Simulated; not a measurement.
The calculation used DFT PBE, scalar-relativistic, plane waves, PAW. Settings: cutoff 420 eV, Γ-centred meshes spaced at most about 0.3 Å⁻¹ (2π included), Gaussian smearing. No spin polarisation.

Each guess is relaxed in cell and atoms at zero pressure, on a coarse mesh first where it starts far from rest and then on a converged one. The steps can't lower the symmetry of the start, but it can rise. Energies are static (0 K, no zero-point motion).

Two unrelaxed guesses for Al5BP6:

Guess 1.

```cif
data_structure
_symmetry_space_group_name_H-M 'P3m1'
_symmetry_Int_Tables_number 156
_cell_length_a 3.6483
_cell_length_b 3.6483
_cell_length_c 17.8728
_cell_angle_alpha 90.000
_cell_angle_beta 90.000
_cell_angle_gamma 120.000
_cell_volume 206.02
loop_
_atom_site_label
_atom_site_type_symbol
_atom_site_symmetry_multiplicity
_atom_site_Wyckoff_symbol
_atom_site_fract_x
_atom_site_fract_y
_atom_site_fract_z
_atom_site_occupancy
Al1 Al 1 b 0.33333 0.66667 0.00000 1
Al2 Al 1 c 0.66667 0.33333 0.83333 1
Al3 Al 1 a 0.00000 0.00000 0.66667 1
Al4 Al 1 b 0.33333 0.66667 0.50000 1
Al5 Al 1 c 0.66667 0.33333 0.33333 1
B1 B 1 a 0.00000 0.00000 0.16667 1
P1 P 1 b 0.33333 0.66667 0.87500 1
P2 P 1 c 0.66667 0.33333 0.70833 1
P3 P 1 a 0.00000 0.00000 0.54167 1
P4 P 1 b 0.33333 0.66667 0.37500 1
P5 P 1 c 0.66667 0.33333 0.20833 1
P6 P 1 a 0.00000 0.00000 0.04167 1
```

Guess 2.

```cif
data_structure
_symmetry_space_group_name_H-M 'P31m'
_symmetry_Int_Tables_number 157
_cell_length_a 6.3082
_cell_length_b 6.3082
_cell_length_c 5.9780
_cell_angle_alpha 90.000
_cell_angle_beta 90.000
_cell_angle_gamma 120.000
_cell_volume 206.02
loop_
_atom_site_label
_atom_site_type_symbol
_atom_site_symmetry_multiplicity
_atom_site_Wyckoff_symbol
_atom_site_fract_x
_atom_site_fract_y
_atom_site_fract_z
_atom_site_occupancy
Al1 Al 3 c 0.66667 0.00000 0.00007 1
Al2 Al 2 b 0.66667 0.33333 0.50007 1
B1 B 1 a 0.00000 0.00000 0.50007 1
P1 P 3 c 0.66667 0.00000 0.37493 1
P2 P 1 a 0.00000 0.00000 0.87493 1
P3 P 2 b 0.66667 0.33333 0.87493 1
```

Question: Where do they end, and which end is lower?

Answer: Guess 2 ends lower, by 61 meV/atom. Guess 1: P3m1 at 17.2 Å³/atom → P3m1 at 19.4 Å³/atom; Guess 2: P31m at 17.2 Å³/atom → P31m at 19.1 Å³/atom. Counting P atoms around Al and B (those within 1.25 times the shortest such distance or 1.15 times the sum of covalent radii; a plus sign parts nearer from farther groups), the end of guess 1 has Al 4, B 1+3 and the end of guess 2 has Al 4, B 4. End of guess 1. Conventional cell: a = 3.791 Å, c = 18.729 Å. Around Al on its first site lie 4 P at 2.35–2.37 Å; around B lie 1 P at 1.97 Å and 3 P at 2.27 Å; P on its first site has 4 Al at 2.35–2.37 Å; 9 more sites not described. End of guess 2. Conventional cell: a = 6.536 Å, c = 6.202 Å. Al on a site of symmetry m has 4 P at 2.34–2.40 Å; B is surrounded by 4 P at 2.03 Å; around P on a site of symmetry m lie 1 B at 2.03 Å and 3 Al at 2.40–2.43 Å; 3 more sites not described.

Cells without such a test can be saddle points. Shaken at random and relaxed again, the end of guess 2 came back.
